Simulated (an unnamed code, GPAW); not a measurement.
# Ballistic transport through a Cu chain with two O atoms in line, from relaxation to T(E)

Wanted: T(E) of a Cu chain with two O atoms in line at a relaxed geometry in two programs, beside the unrelaxed structure.

Program: GPAW 26.7.0 and the unnamed code. Level of theory: unnamed-code plane waves; relaxation of the junction with the lead ends held, in the first sound run; inputs show where later runs differ. Results are calculated unless marked as measured.

**1. Set-up**

The cell holds 14 atoms: 12 Cu and 2 O. Cell: a = 9.000 Å, b = 9.000 Å, c = 29.763 Å, α = 90.0°, β = 90.0°, γ = 90.0°. Regions: left lead, 6 atoms (6 Cu); channel, 2 atoms (2 O); right lead, 6 atoms (6 Cu). Vacuum lies along a and b. The structure is stacked along c, and the current runs across the ab planes.

**2. Relaxation**

Transmission follows bond lengths closely, so the atoms between the held lead ends are relaxed first, from a slightly shaken start that lets symmetry break.

input.yaml

```yaml
crystal:
  lattice:
    - [9.0, 0.0, 0.0]
    - [0.0, 9.0, 0.0]
    - [0.0, 0.0, 29.7628]
  atoms:
    - { symbol: Cu, position: [0.5, 0.5, 0.0386388377] }
    - { symbol: Cu, position: [0.5, 0.5, 0.1159165132] }
    - { symbol: Cu, position: [0.5, 0.5, 0.1931941887] }
    - { symbol: Cu, position: [0.5, 0.5, 0.2704718642] }
    - { symbol: Cu, position: [0.5023183992, 0.4967350861, 0.3461635091] }
    - { symbol: Cu, position: [0.4902500981, 0.4988225595, 0.4262847646] }
    - { symbol: O, position: [0.5001102421, 0.5017061468, 0.4805360096] }
    - { symbol: O, position: [0.4970595138, 0.5088409557, 0.5196114866] }
    - { symbol: Cu, position: [0.5012451769, 0.5091319361, 0.5748576219] }
    - { symbol: Cu, position: [0.5003809817, 0.4982937349, 0.6525876529] }
    - { symbol: Cu, position: [0.5, 0.5, 0.7295281358] }
    - { symbol: Cu, position: [0.5, 0.5, 0.8068058113] }
    - { symbol: Cu, position: [0.5, 0.5, 0.8840834868] }
    - { symbol: Cu, position: [0.5, 0.5, 0.9613611623] }
kpoints:
  mp_grid: { grid: [1, 1, 3] }
hamiltonian:
  xc: pbe
scf:
  occupations: { method: fermi_dirac, width: 0.1 }
relax:
  f_tol: 0.03
  max_steps: 80
  constraints: [{ sites: [0, 1, 2, 3, 10, 11, 12, 13] }]
```

Command:

```console
$ dft run input.yaml --threads 4 --pin off --max-ram 8192MiB --backend cpu --events-out ev --progress --plain --runs-dir out
```

Numbers of over 12 decimals in the logs are rounded to 6 here.

Log:

```text
Engine: dft, aarch64-unknown-linux-gnu
Pseudopotentials: kind: paw
Pseudopotential: Cu, paw, valence charge 19, recommended cutoff 420 eV (normal), Cu.paw
Pseudopotential: O, paw, valence charge 6, recommended cutoff 420 eV (normal), O.paw
Functional definition: PBE
  parameter kappa = 0.804
  parameter beta = 0.066725
  exchange = pbe_x(kappa = kappa, mu = beta*pi^2/3)
  correlation = pbe_c(beta = beta)
Crystal: 14 atoms, lattice volume = 2410.787 Å³
Basis set: ecut = 420 eV, 47047 PW (Γ), exchange–correlation on 128×128×400 points (8 copies of the dense FFT grid, shifted against one another)
Bands: 144, of which v1, the nominal top of the filled ones, is band 120 counted from 1 (119 counted from 0)
Symmetry: 1 space group operations
Space group: P1 (ITA 1), of the structure as read, at distance tolerance 1.3e-4 Å
k-points: 2 of 3 (time reversal used)
Non-local potential: Cu, projectors of the file, l = 0: 3, l = 1: 2, l = 2: 3, l = 3: 1
Non-local potential: O, projectors of the file, l = 0: 2, l = 1: 2, l = 2: 1
PAW form: soft (Blöchl's): semilocal exchange-correlation on the pseudo side does not see the compensation charge
PAW one-centre angular grid: Cu, 590 points (default); XC on 64 Gauss nodes
PAW one-centre angular grid: O, 110 points (default); XC on 64 Gauss nodes
Initial density: superposition of atomic densities (neutral atoms: chi_scale 0, normalization atom), corrected by the library's trained network
Initial wavefunctions: pseudopotential atomic-orbital guess
Functional: x = pbe(κ = 0.804, μ = 0.219515), c = pbe(β = 0.066725)
SCF iter   1: F=—  HF=-80607.409128 eV  |F-HF|=—  |Δ(HF+E_count)|=         —  Δρ=1.37e-2  dr2=1.21e1  ethr=1.77e-3  ⟨swp⟩=8.5  Hψ=1395  notcnv=0  defer=8
preconditioner: auto → LDOS  [metal: Δε(μ)=0.134 eV  Ē_g=5.302 eV  σ=0.100 eV  W_gap=0.30  n_scr=260 (ndim 8)  ℏωp=9.0 eV  f_vac=0.804  D(μ)=13.08/eV (n_scr^D=40)  β→1.0]
SCF iter   2: F=—  HF=-80607.319343 eV  |F-HF|=—  |Δ(HF+E_count)|=   8.98e-2  Δρ=2.24e-2  dr2=1.86e1  ethr=1.77e-3  ⟨swp⟩=3.0  Hψ=504  notcnv=0  defer=22
SCF iter   3: F=—  HF=-80607.010154 eV  |F-HF|=—  |Δ(HF+E_count)|=   3.09e-1  Δρ=6.26e-3  dr2=1.55e0  ethr=1.77e-3  ⟨swp⟩=2.0  Hψ=286  notcnv=0  defer=22
SCF iter   4: F=—  HF=-80607.105273 eV  |F-HF|=—  |Δ(HF+E_count)|=   9.51e-2  Δρ=2.55e-3  dr2=1.37e-1  ethr=6.46e-4  ⟨swp⟩=2.0  Hψ=352  notcnv=0  defer=22
SCF iter   5: F=—  HF=-80607.108117 eV  |F-HF|=—  |Δ(HF+E_count)|=   2.84e-3  Δρ=1.82e-3  dr2=1.61e-1  ethr=5.71e-5  ⟨swp⟩=2.0  Hψ=338  notcnv=0  defer=22
SCF iter   6: F=—  HF=-80607.123764 eV  |F-HF|=—  |Δ(HF+E_count)|=   1.56e-2  Δρ=8.31e-4  dr2=2.34e-2  ethr=5.71e-5  ⟨swp⟩=1.0  Hψ=266  notcnv=0  defer=22
SCF iter   7: F=—  HF=-80607.125746 eV  |F-HF|=—  |Δ(HF+E_count)|=   1.98e-3  Δρ=3.86e-4  dr2=4.61e-3  ethr=9.75e-6  ⟨swp⟩=1.0  Hψ=266  notcnv=0  defer=22
SCF iter   8: F=—  HF=-80607.127988 eV  |F-HF|=—  |Δ(HF+E_count)|=   2.24e-3  Δρ=2.66e-4  dr2=2.18e-3  ethr=1.92e-6  ⟨swp⟩=1.0  Hψ=266  notcnv=0  defer=22
SCF iter   9: F=—  HF=-80607.129006 eV  |F-HF|=—  |Δ(HF+E_count)|=   1.02e-3  Δρ=1.93e-4  dr2=8.91e-4  ethr=9.10e-7  ⟨swp⟩=1.0  Hψ=266  notcnv=0  defer=22
SCF iter  10: F=—  HF=-80607.129177 eV  |F-HF|=—  |Δ(HF+E_count)|=   1.71e-4  Δρ=1.34e-4  dr2=4.74e-4  ethr=3.71e-7  ⟨swp⟩=1.0  Hψ=278  notcnv=0  defer=22
SCF iter  11: F=—  HF=-80607.129328 eV  |F-HF|=—  |Δ(HF+E_count)|=   1.51e-4  Δρ=1.12e-4  dr2=3.12e-4  ethr=1.98e-7  ⟨swp⟩=1.0  Hψ=266  notcnv=0  defer=22
SCF iter  12: F=—  HF=-80607.129310 eV  |F-HF|=—  |Δ(HF+E_count)|=   1.83e-5  Δρ=7.53e-5  dr2=1.75e-4  ethr=1.30e-7  ⟨swp⟩=1.5  Hψ=268  notcnv=0  defer=22
SCF iter  13: F=—  HF=-80607.129262 eV  |F-HF|=—  |Δ(HF+E_count)|=   4.78e-5  Δρ=5.69e-5  dr2=1.00e-4  ethr=7.30e-8  ⟨swp⟩=2.0  Hψ=270  notcnv=0  defer=22
SCF iter  14: F=—  HF=-80607.129409 eV  |F-HF|=—  |Δ(HF+E_count)|=   1.47e-4  Δρ=3.63e-5  dr2=3.01e-5  ethr=4.17e-8  ⟨swp⟩=2.0  Hψ=346  notcnv=0  defer=22
SCF iter  15: F=-80607.129445 eV  HF=-80607.129430 eV  |F-HF|=1.42e-5  |Δ(HF+E_count)|=   2.13e-5  Δρ=2.44e-5  dr2=1.84e-5  ethr=9.37e-9  ⟨swp⟩=4.0  Hψ=839  notcnv=0
smearing: bands 119 to 120 share 2.153 electrons (they would hold 2.000 with every lower band full and every higher one empty; bands counted from 0; each is filled to between 0.5331 and 0.5420 of a full level; at each k-point the levels lie within 3.6e-3 eV, against a smearing width of 0.1000 eV). The entropy term TS of this state is 0.6739 eV
SCF 1 converged in 15 iterations: F = -80607.129445 eV  dr2 = 1.84e-5
  greatest PAW one-centre occupation: 1.000 electrons in one spin orbital (limit 2), on the Cu atom at site 10 (counted from 0), in its partial waves of l = 0
relax step   1: F+E_penalty+E_count = -80607.12944459 eV  Δ(F+E_penalty+E_count) = +0.000e0 eV  max|allowed force component| = 6.268e0 eV/Å  Δτ_max = 0.0000 Å  (15 SCF iters, dr2 threshold 2.25e-5 eV, accepted)
Initial density: handed on by an earlier stage of this run
Initial wavefunctions: those handed on with the density
iter 1 solved again at ethr=2.30e-3 eV; its pass at ethr=3.10e-3 eV (dr2=5.53e0 eV) is discarded
SCF iter   1: F=—  HF=-80608.121536 eV  |F-HF|=—  |Δ(HF+E_count)|=         —  Δρ=8.03e-3  dr2=5.55e0  ethr=2.30e-3  ⟨swp⟩=1.0  Hψ=1141  notcnv=0  defer=9
preconditioner: auto → LDOS  [insulator: Δε(μ)=0.225 eV  Ē_g=5.344 eV  σ=0.100 eV  W_gap=0.50  n_scr=260 (ndim 8)  ℏωp=9.0 eV  f_vac=0.809  D(μ)=21.73/eV (n_scr^D=84)  ε∞_Penn≈3.8  β→1.0]
SCF iter   2: F=—  HF=-80607.795280 eV  |F-HF|=—  |Δ(HF+E_count)|=   3.26e-1  Δρ=2.42e-3  dr2=9.91e-2  ethr=2.30e-3  ⟨swp⟩=2.0  Hψ=290  notcnv=0  defer=9
SCF iter   3: F=—  HF=-80607.998152 eV  |F-HF|=—  |Δ(HF+E_count)|=   2.03e-1  Δρ=2.62e-3  dr2=1.27e-1  ethr=4.13e-5  ⟨swp⟩=2.0  Hψ=598  notcnv=0  defer=22
SCF iter   4: F=—  HF=-80607.994003 eV  |F-HF|=—  |Δ(HF+E_count)|=   4.15e-3  Δρ=1.98e-3  dr2=6.96e-2  ethr=4.13e-5  ⟨swp⟩=2.0  Hψ=482  notcnv=0  defer=22
SCF iter   5: F=—  HF=-80607.990689 eV  |F-HF|=—  |Δ(HF+E_count)|=   3.31e-3  Δρ=9.04e-4  dr2=1.72e-2  ethr=2.90e-5  ⟨swp⟩=1.0  Hψ=266  notcnv=0  defer=22
SCF iter   6: F=—  HF=-80607.990886 eV  |F-HF|=—  |Δ(HF+E_count)|=   1.97e-4  Δρ=4.53e-4  dr2=4.99e-3  ethr=7.16e-6  ⟨swp⟩=2.0  Hψ=281  notcnv=0  defer=22
SCF iter   7: F=—  HF=-80607.990784 eV  |F-HF|=—  |Δ(HF+E_count)|=   1.02e-4  Δρ=2.84e-4  dr2=2.29e-3  ethr=2.08e-6  ⟨swp⟩=1.0  Hψ=278  notcnv=0  defer=22
SCF iter   8: F=—  HF=-80607.991933 eV  |F-HF|=—  |Δ(HF+E_count)|=   1.15e-3  Δρ=1.82e-4  dr2=9.23e-4  ethr=9.55e-7  ⟨swp⟩=1.0  Hψ=266  notcnv=0  defer=22
[...]
SCF iter   5: F=—  HF=-80608.312300 eV  |F-HF|=—  |Δ(HF+E_count)|=   2.91e-3  Δρ=9.16e-4  dr2=2.25e-2  ethr=2.39e-5  ⟨swp⟩=1.0  Hψ=332  notcnv=0  defer=20
SCF iter   6: F=—  HF=-80608.315779 eV  |F-HF|=—  |Δ(HF+E_count)|=   3.48e-3  Δρ=4.89e-4  dr2=5.37e-3  ethr=9.39e-6  ⟨swp⟩=2.0  Hψ=398  notcnv=0  defer=20
SCF iter   7: F=—  HF=-80608.317541 eV  |F-HF|=—  |Δ(HF+E_count)|=   1.76e-3  Δρ=2.54e-4  dr2=1.92e-3  ethr=2.24e-6  ⟨swp⟩=1.0  Hψ=268  notcnv=0  defer=20
SCF iter   8: F=—  HF=-80608.318119 eV  |F-HF|=—  |Δ(HF+E_count)|=   5.78e-4  Δρ=2.54e-4  dr2=1.94e-3  ethr=7.98e-7  ⟨swp⟩=1.0  Hψ=268  notcnv=0  defer=20
SCF iter   9: F=—  HF=-80608.318059 eV  |F-HF|=—  |Δ(HF+E_count)|=   6.02e-5  Δρ=1.17e-4  dr2=4.35e-4  ethr=7.98e-7  ⟨swp⟩=1.0  Hψ=268  notcnv=0  defer=20
SCF iter  10: F=-80608.318199 eV  HF=-80608.318119 eV  |F-HF|=8.00e-5  |Δ(HF+E_count)|=   5.98e-5  Δρ=5.71e-5  dr2=8.44e-5  ethr=4.17e-8  ⟨swp⟩=3.0  Hψ=861  notcnv=0
smearing: bands 119 to 120 share 2.275 electrons (they would hold 2.000 with every lower band full and every higher one empty; bands counted from 0; each is filled to between 0.5485 and 0.5895 of a full level; at each k-point the levels lie within 1.7e-2 eV, against a smearing width of 0.1000 eV). The entropy term TS of this state is 0.6472 eV
SCF 3 converged in 10 iterations: F = -80608.318199 eV  dr2 = 8.44e-5
  greatest PAW one-centre occupation: 1.000 electrons in one spin orbital (limit 2), on the Cu atom at site 3 (counted from 0), in its partial waves of l = 0
relax step   3: F+E_penalty+E_count = -80608.31819857 eV  Δ(F+E_penalty+E_count) = -3.258e-1 eV  max|allowed force component| = 1.056e0 eV/Å  Δτ_max = 0.2000 Å  (10 SCF iters, dr2 threshold 1.00e-4 eV, accepted)
[... from here on, the SCF cycles and remarks between the steps are left out ...]
relax step   4: F+E_penalty+E_count = -80608.54836349 eV  Δ(F+E_penalty+E_count) = -2.302e-1 eV  max|allowed force component| = 6.266e-1 eV/Å  Δτ_max = 0.1973 Å  (14 SCF iters, dr2 threshold 1.00e-4 eV, accepted)
relax step   5: F+E_penalty+E_count = -80608.73742882 eV  Δ(F+E_penalty+E_count) = -1.891e-1 eV  max|allowed force component| = 6.634e-1 eV/Å  Δτ_max = 0.1941 Å  (14 SCF iters, dr2 threshold 5.71e-5 eV, accepted)
relax step   6: F+E_penalty+E_count = -80608.92289462 eV  Δ(F+E_penalty+E_count) = -1.855e-1 eV  max|allowed force component| = 8.785e-1 eV/Å  Δτ_max = 0.1989 Å  (12 SCF iters, dr2 threshold 1.00e-4 eV, accepted)
relax step   7: F+E_penalty+E_count = -80609.20445856 eV  Δ(F+E_penalty+E_count) = -2.816e-1 eV  max|allowed force component| = 1.068e0 eV/Å  Δτ_max = 0.2000 Å  (10 SCF iters, dr2 threshold 1.00e-4 eV, accepted)
relax step   8: F+E_penalty+E_count = -80609.38776573 eV  Δ(F+E_penalty+E_count) = -1.833e-1 eV  max|allowed force component| = 6.011e-1 eV/Å  Δτ_max = 0.2000 Å  (12 SCF iters, dr2 threshold 1.00e-4 eV, accepted)
relax step   9: F+E_penalty+E_count = -80609.42956333 eV  Δ(F+E_penalty+E_count) = -4.180e-2 eV  max|allowed force component| = 4.669e-2 eV/Å  Δτ_max = 0.2000 Å  (13 SCF iters, dr2 threshold 1.00e-4 eV, accepted)
relax step  10: F+E_penalty+E_count = -80609.42957806 eV  Δ(F+E_penalty+E_count) = -1.473e-5 eV  max|allowed force component| = 4.778e-2 eV/Å  Δτ_max = 0.0000 Å  (7 SCF iters, accepted)
relax step  11: F+E_penalty+E_count = -80609.42993111 eV  Δ(F+E_penalty+E_count) = -3.530e-4 eV  max|allowed force component| = 6.491e-2 eV/Å  Δτ_max = 0.0705 Å  (17 SCF iters, accepted)
relax step  12: F+E_penalty+E_count = -80609.43138103 eV  Δ(F+E_penalty+E_count) = -1.450e-3 eV  max|allowed force component| = 1.700e-2 eV/Å  Δτ_max = 0.0459 Å  (8 SCF iters, dr2 threshold 4.21e-6 eV, accepted)
iter 1 solved again at ethr=1.42e-9 eV; its pass at ethr=3.10e-3 eV (dr2=3.42e-6 eV) is discarded
SCF iter   1: F=—  HF=-80609.431312 eV  |F-HF|=—  |Δ(HF+E_count)|=         —  Δρ=1.21e-5  dr2=3.42e-6  ethr=1.42e-9  ⟨swp⟩=1.0  Hψ=680  notcnv=0  defer=23
preconditioner: auto → LDOS  [metal: Δε(μ)=0.288 eV  Ē_g=5.126 eV  σ=0.100 eV  W_gap=0.45  n_scr=260 (ndim 8)  ℏωp=9.0 eV  f_vac=0.807  D(μ)=15.72/eV (n_scr^D=58)  β→1.0]
SCF iter   2: F=—  HF=-80609.431382 eV  |F-HF|=—  |Δ(HF+E_count)|=   7.05e-5  Δρ=9.41e-6  dr2=1.87e-6  ethr=1.42e-9  ⟨swp⟩=2.0  Hψ=483  notcnv=0  defer=23
SCF iter   3: F=—  HF=-80609.431383 eV  |F-HF|=—  |Δ(HF+E_count)|=   1.06e-6  Δρ=1.10e-5  dr2=2.24e-6  ethr=7.81e-10  ⟨swp⟩=2.0  Hψ=467  notcnv=0  defer=23
SCF iter   4: F=—  HF=-80609.431384 eV  |F-HF|=—  |Δ(HF+E_count)|=   9.30e-7  Δρ=2.42e-6  dr2=1.70e-7  ethr=7.81e-10  ⟨swp⟩=2.0  Hψ=397  notcnv=0  defer=23
SCF iter   5: F=—  HF=-80609.431384 eV  |F-HF|=—  |Δ(HF+E_count)|=   1.52e-7  Δρ=2.23e-6  dr2=1.03e-7  ethr=4.17e-11  ⟨swp⟩=4.0  Hψ=916  notcnv=0
SCF iter   6: F=-80609.431384 eV  HF=-80609.431384 eV  |F-HF|=4.32e-9  |Δ(HF+E_count)|=   5.72e-9  Δρ=7.30e-7  dr2=1.23e-8  ethr=4.17e-11  ⟨swp⟩=3.0  Hψ=739  notcnv=0
SCF 13 converged in 6 iterations: F = -80609.431384 eV  dr2 = 1.23e-8
relax step  13: F+E_penalty+E_count = -80609.43138421 eV  Δ(F+E_penalty+E_count) = -3.178e-6 eV  max|allowed force component| = 1.720e-2 eV/Å  Δτ_max = 0.0000 Å  (6 SCF iters, accepted)
SCF converged after 6 iterations
Free energy (F): -80609.431384 eV
Harris-Foulkes:  -80609.431384 eV  (|F-HF|=4.32e-9)
Internal energy: -80608.861123 eV  (E = F + TS)
E sigma→0 (E₀):  -80609.146254 eV
Entropy (-TS):   -0.570261 eV (-40.733 meV/atom)
Fermi energy:    -3.817710 eV
--- Per-component energies (eV) ---
  E_band       = -8752.907284
  E_kinetic    = 3937.500021
  E_local      = -122070.442437  (includes V_loc(G=0)·N_el)
  E_nonlocal   = 4892.662679
  E_hartree    = 55844.618328
  E_xc         = -1175.691695
  E_vxc        = -1510.085825  (∫ρ·V_xc dr)
  E_paw        = -20376.972211  (= ΣΔE_a)
  E_vpaw       = -5691.792238  (= ΣTr[D̂ρ^β])
  E_aug_tail   = 0.007868  (compensation charges beyond the density's cutoff)
  E_ewald      = -1660.543677
  E_smearing   = -0.570261  (= −TS)
  E_closure    = 0.000000  (closes the sum)
  Σ components = -80609.431384   (vs F -80609.431384, Δ=0.00e0)
--- Forces (eV/Å), atoms counted from 1 ---
  atom   1  Cu    -0.00371420     0.00262037     0.06912452
  atom   2  Cu     0.00430215    -0.00008984    -0.07440556
  atom   3  Cu     0.05231062    -0.01183268     0.10781816
  atom   4  Cu    -0.05636898     0.00391392     0.49181175
  atom   5  Cu    -0.00565045    -0.00120232     0.00484572
  atom   6  Cu    -0.00436368     0.00042423    -0.00342886
  atom   7  O      0.00130730     0.00153957     0.00016531
  atom   8  O      0.01127295     0.01286043     0.00257628
  atom   9  Cu    -0.00631149    -0.01719856     0.00283061
  atom  10  Cu     0.00377417    -0.00019975     0.00280357
  atom  11  Cu    -0.00182197     0.05886351    -0.50077905
  atom  12  Cu     0.00704709    -0.04694980    -0.10881288
  atom  13  Cu     0.00029832    -0.00588642     0.07480099
  atom  14  Cu    -0.00205187     0.00316811    -0.06934384
  max |Σ_I F_I| component: 3.08e-5 eV/Å
--- Relaxed structure (13 steps of the walk, 13 accepted, 0 SCFs on fresh bases) ---
  F+E_penalty+E_count = -80609.43138421 eV   max|allowed force component| = 1.720e-2 eV/Å
  atoms:
    - { symbol: Cu, position: [0.5, 0.5, 0.038639] }
    - { symbol: Cu, position: [0.5, 0.5, 0.115917] }
    - { symbol: Cu, position: [0.5, 0.5, 0.1931941887] }
    - { symbol: Cu, position: [0.5, 0.5, 0.2704718642] }
    - { symbol: Cu, position: [0.587218, 0.479238, 0.347429] }
    - { symbol: Cu, position: [0.502345, 0.487031, 0.422381] }
    - { symbol: O, position: [0.469644, 0.452716, 0.483112] }
    - { symbol: O, position: [0.536236, 0.535208, 0.515484] }
    - { symbol: Cu, position: [0.508738, 0.501054, 0.576436] }
    - { symbol: Cu, position: [0.514198, 0.417919, 0.651627] }
    - { symbol: Cu, position: [0.5, 0.5, 0.7295281358] }
    - { symbol: Cu, position: [0.5, 0.5, 0.8068058113] }
    - { symbol: Cu, position: [0.5, 0.5, 0.884083] }
    - { symbol: Cu, position: [0.5, 0.5, 0.9613611623] }
```

Run time: 4.8 min. Hardware: 4 threads of Arm Neoverse V1, shared host; peak memory 3 GiB.

This run has no spin polarisation, although Cu can carry a moment.

The steps of the relaxation:

| step | energy less that of the first step (eV) | largest force component (eV/Å) |
| --- | --- | --- |
| 1 | 0.0000 | 6.2677 |
| 2 | -0.8630 | 2.7696 |
| 3 | -1.1888 | 1.0560 |
| 4 | -1.4189 | 0.6266 |
| 5 | -1.6080 | 0.6634 |
| 6 | -1.7934 | 0.8785 |
| 7 | -2.0750 | 1.0680 |
| 8 | -2.2583 | 0.6011 |
| 9 | -2.3001 | 0.0467 |
| 10 | -2.3001 | 0.0478 |
| 11 | -2.3005 | 0.0649 |
| 12 | -2.3019 | 0.0170 |
| 13 | -2.3019 | 0.0172 |

The atoms that moved most (Å):

| atom | dx | dy | dz | length |
| --- | --- | --- | --- | --- |
| Cu5 | 0.764 | -0.157 | 0.038 | 0.781 |
| Cu10 | 0.124 | -0.723 | -0.029 | 0.735 |
| O7 | -0.274 | -0.441 | 0.077 | 0.525 |
| O8 | 0.353 | 0.237 | -0.123 | 0.442 |
| Cu6 | 0.109 | -0.106 | -0.116 | 0.191 |
| Cu9 | 0.067 | -0.073 | 0.047 | 0.110 |

This step gave:

- free energy: -80609.4314 eV
- smearing term TS: 0.5703 eV
- symmetry operations: 1

The relaxation lowered the energy of the cell by 2.30 eV.

(Continued in part 2 of 4.)

[Logs are printed without paths, hosts, clocks, repeated set-up lines and the standing remarks that a program may print on its own settings, such as how far it seeks lower states.]

[Hosts, paths, dates, database ids (printed as entryN), source tags and the programs' standing remarks are cut or masked in the printed files.]
